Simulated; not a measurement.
Input

```yaml
crystal:
  lattice:
    - [2.5394947864, 0.0, 0.0]
    - [0.0, 2.5394947864, 0.0]
    - [0.0, 0.0, 2.5394947864]
  atoms:
    - { symbol: Re, position: [0.0, 0.0, 0.0] }
hamiltonian:
  xc: lda
  pseudopotentials:
    kind: paw_fr
    paw:
      Re: "pseudopotentials/Re.paw"
basis:
  ecutwfc: 420
  fft_grid_basis: typed
kpoints:
  mp_grid: { grid: [12, 12, 12], shift: [0, 0, 0] }
magnetization:
  noncollinear: true
  spin_orbit: true
scf:
  occupations: { method: fermi_dirac, width: 0.1 }
```

Output

```
Warning: the record states the generating functional pbe (its physics header spells it `PBE`), which answers neither for hamiltonian.xc's functional nor for the lda family's — results may be inconsistent (PPs are generated against a specific XC)
Engine: dft, aarch64-unknown-linux-gnu
Pseudopotentials: kind: paw_fr
Pseudopotential: Re, paw_fr, valence charge 15, recommended cutoff 420 eV (normal) 
Functional definition: SPW92
  exchange = slater_x
  correlation = pw_c
non-collinear run that drives no moment, with spin-orbit: no starting moment large enough to seed its density (crystal.atoms[].spin), no starting occupations that ask for one, no magnetisation constraint and no magnetic field, so the semilocal B_xc is pinned to zero
Crystal: 1 atoms, lattice volume = 16.377 Å³
Basis set: ecut = 420 eV, 341 PW (Γ)
Bands: 24, of which v1, the nominal top of the filled ones, is band 15 counted from 1 (14 counted from 0)
Symmetry: 48 space group operations + 48 with time reversal
Magnetic group: BNS 221.93 (UNI 1595), of the structure as read, at distance tolerance 2.5e-5 Å
k-points: 84 of 1728
Projection manifold: j_resolved (fully-relativistic pseudo-atomic orbitals)
Non-local potential: Re, projectors of the file, l = 0: 3, l = 1: 4, l = 2: 4, l = 3: 2
PAW form: soft (Blöchl's): semilocal exchange-correlation on the pseudo side does not see the compensation charge
PAW frozen core: Re, regenerated for the run's functional, and the local potential with it (the file was generated under x = pbe(κ = 0.804, μ = 0.2195149727645171), c = pbe(β = 0.06672455060314922))
PAW one-centre angular grid: Re, 590 points (default); XC on 64 Gauss nodes
Initial density: superposition of atomic densities (chi_scale 0.1, normalization cell)
Initial wavefunctions: pseudopotential atomic-orbital guess
Functional: x = slater, c = lda
SCF iter   1: F=—  HF=-10632.145280 eV  |F-HF|=—  |Δ(HF+E_count)|=         —  Δρ=5.26e-2  dr2=2.36e-1  dr2_m=0.00e0 (ungated)  ethr=3.10e-3  |M|=0.00e0 ∫|m|=0.00e0 μB  |m|>n=0.0e0 m-floor=0.0e0 τ_xc=0.0e0  β_m=0.30  ⟨swp⟩=6.2  Hψ=4972  notcnv=0  defer=18
SCF iter   2: F=—  HF=-10632.100847 eV  |F-HF|=—  |Δ(HF+E_count)|=   4.44e-2  Δρ=3.86e-2  dr2=1.24e-1  dr2_m=0.00e0 (ungated)  ethr=1.57e-3  |M|=0.00e0 ∫|m|=0.00e0 μB  |m|>n=0.0e0 m-floor=0.0e0 τ_xc=0.0e0  β_m=0.65  ⟨swp⟩=1.7  Hψ=1444  notcnv=0  defer=26
SCF iter   3: F=—  HF=-10632.054155 eV  |F-HF|=—  |Δ(HF+E_count)|=   4.67e-2  Δρ=1.73e-3  dr2=1.58e-4  dr2_m=0.00e0 (ungated)  ethr=8.28e-4  |M|=0.00e0 ∫|m|=0.00e0 μB  |m|>n=0.0e0 m-floor=0.0e0 τ_xc=0.0e0  β_m=0.73  ⟨swp⟩=2.3  Hψ=1569  notcnv=0  defer=46
SCF iter   4: F=—  HF=-10632.054316 eV  |F-HF|=—  |Δ(HF+E_count)|=   1.62e-4  Δρ=3.11e-4  dr2=5.49e-6  dr2_m=0.00e0 (ungated)  ethr=1.05e-6  |M|=0.00e0 ∫|m|=0.00e0 μB  |m|>n=0.0e0 m-floor=0.0e0 τ_xc=0.0e0  β_m=0.80  ⟨swp⟩=2.2  Hψ=1461  notcnv=0  defer=46
SCF iter   5: F=—  HF=-10632.054321 eV  |F-HF|=—  |Δ(HF+E_count)|=   4.88e-6  Δρ=2.32e-5  dr2=4.60e-8  dr2_m=0.00e0 (ungated)  ethr=6.67e-10  |M|=0.00e0 ∫|m|=0.00e0 μB  |m|>n=0.0e0 m-floor=0.0e0 τ_xc=0.0e0  β_m=0.81  ⟨swp⟩=1.5  Hψ=2946  notcnv=0
SCF iter   6: F=-10632.054321 eV  HF=-10632.054321 eV  |F-HF|=1.11e-9  |Δ(HF+E_count)|=   1.95e-8  Δρ=2.97e-6  dr2=1.37e-9  dr2_m=0.00e0 (ungated)  ethr=3.07e-10  |M|=0.00e0 ∫|m|=0.00e0 μB  |m|>n=0.0e0 m-floor=0.0e0 τ_xc=0.0e0  ⟨swp⟩=1.0  Hψ=2795  notcnv=0
SCF 1 converged in 6 iterations: F = -10632.054321 eV  dr2 = 1.37e-9
SCF converged after 6 iterations
Magnetization: |M| = 0.0000 μB,  M = (+0.0000, +0.0000, +0.0000) μB
Absolute magnetization: 0.0000 μB (∫|m|)
  site 0: m = (+0.0000, +0.0000, +0.0000) μB, |m| = 0.0000 μB  (R = 1.05 Å)
Free energy (F): -10632.054321 eV
Harris-Foulkes:  -10632.054321 eV  (|F-HF|=1.11e-9)
Internal energy: -10632.019534 eV  (E = F + TS)
E sigma→0 (E₀):  -10632.036927 eV
Entropy (-TS):   -0.034787 eV (-34.787 meV/atom)
Fermi energy:    21.294645 eV
--- Per-component energies (eV) ---
  E_band       = -120.664433
  E_kinetic    = 541.850062
  E_local      = -920.980085  (includes V_loc(G=0)·N_el)
  E_nonlocal   = 50.799854
  E_hartree    = 329.483077
  E_xc         = -399.137897
  E_vxc        = -303.438994  (∫ρ·V_xc dr)
  E_paw        = -8424.432436  (= ΣΔE_a)
  E_vpaw       = -147.860071  (= ΣTr[D̂ρ^β])
  E_aug_tail   = -0.000074  (compensation charges beyond the density's cutoff)
  E_ewald      = -1809.930377
  E_core_change = 0.328341  (= ΣΔE_core)
  E_smearing   = -0.034787  (= −TS)
  E_closure    = 0.000000  (closes the sum)
  Σ components = -10632.054321   (vs F -10632.054321, Δ=0.00e0)
```

Time and hardware: the run behind this needed 2.4 s of wall time on 2 threads of Arm Neoverse V1. The host was shared, so the time is rough. The program was a development build.
